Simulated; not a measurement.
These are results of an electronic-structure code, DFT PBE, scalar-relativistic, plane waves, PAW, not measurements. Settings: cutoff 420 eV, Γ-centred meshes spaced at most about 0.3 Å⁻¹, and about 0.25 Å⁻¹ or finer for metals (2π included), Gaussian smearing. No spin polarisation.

Each guess is relaxed in cell and atoms at zero pressure, on a coarse mesh first where it starts far from rest and then on a converged one. The steps can't lower the symmetry of the start, but it can rise. Energies are static (0 K, no zero-point motion).

Two unrelaxed guesses for Sb3Se:

A.

```
Sb Se
1.0
     5.82488    0.00000    0.00000
     0.00000    5.82488    0.00000
     0.00000    0.00000    5.82488
Sb Se
6 2
Direct
  0.25000 0.00000 0.50000
  0.50000 0.75000 0.00000
  0.75000 0.00000 0.50000
  0.50000 0.25000 0.00000
  0.00000 0.50000 0.75000
  0.00000 0.50000 0.25000
  0.00000 0.00000 0.00000
  0.50000 0.50000 0.50000
```

B.

```
Sb Se
1.0
     7.68535    0.00000    0.00000
    -3.84268    6.65571    0.00000
     0.00000    0.00000    6.17985
Sb Se
6 2
Direct
  0.33431 0.16716 0.75000
  0.83284 0.16716 0.75000
  0.83284 0.66569 0.75000
  0.66569 0.83284 0.25000
  0.16716 0.83284 0.25000
  0.16716 0.33431 0.25000
  0.66667 0.33333 0.25000
  0.33333 0.66667 0.75000
```

Question: Where do they end, and which end is lower?

Answer: B ends lower, by 165 meV/atom. A: Pm-3n at 24.7 Å³/atom → Pm-3n at 26.4 Å³/atom; B: P6_3/mmc at 39.5 Å³/atom → P6_3/mmc at 26.7 Å³/atom. Counting Sb atoms around Se (those within 1.25 times the shortest such distance or 1.15 times the sum of covalent radii; the shortest distance is added where it is long for a bond), the end of A has Se 12 from 3.3 Å and the end of B has Se 12 from 3.4 Å. The end of A holds Sb–Sb chains (shortest 2.98 Å); in the end of B the shortest Sb–Sb distance is 3.11 Å, near bonding range too. End of A. Conventional cell: a = 5.956 Å. Sb is surrounded by 2 Sb at 2.98 Å, 4 Se at 3.33 Å and 8 Sb at 3.65 Å; Se is surrounded by 12 Sb at 3.33 Å. End of B. Conventional cell: a = 6.743 Å, c = 5.431 Å. Around Sb lie 6 Sb at 3.11–3.26 Å, 4 Se at 3.37–3.43 Å and 2 Sb at 3.63 Å; Se has 12 Sb at 3.37–3.43 Å.

Ends held by symmetry can be saddle points. Neither end is the lowest form computed: that has space group Im-3m (No. 229) and lies 252 meV/atom below the better end. Even the lowest of the cells shown lies +0.26 eV/atom against the elements. Spin–orbit coupling, which can matter for Sb, is left out. Some candidate types were left out of the draw beforehand, so a known form may be missing.
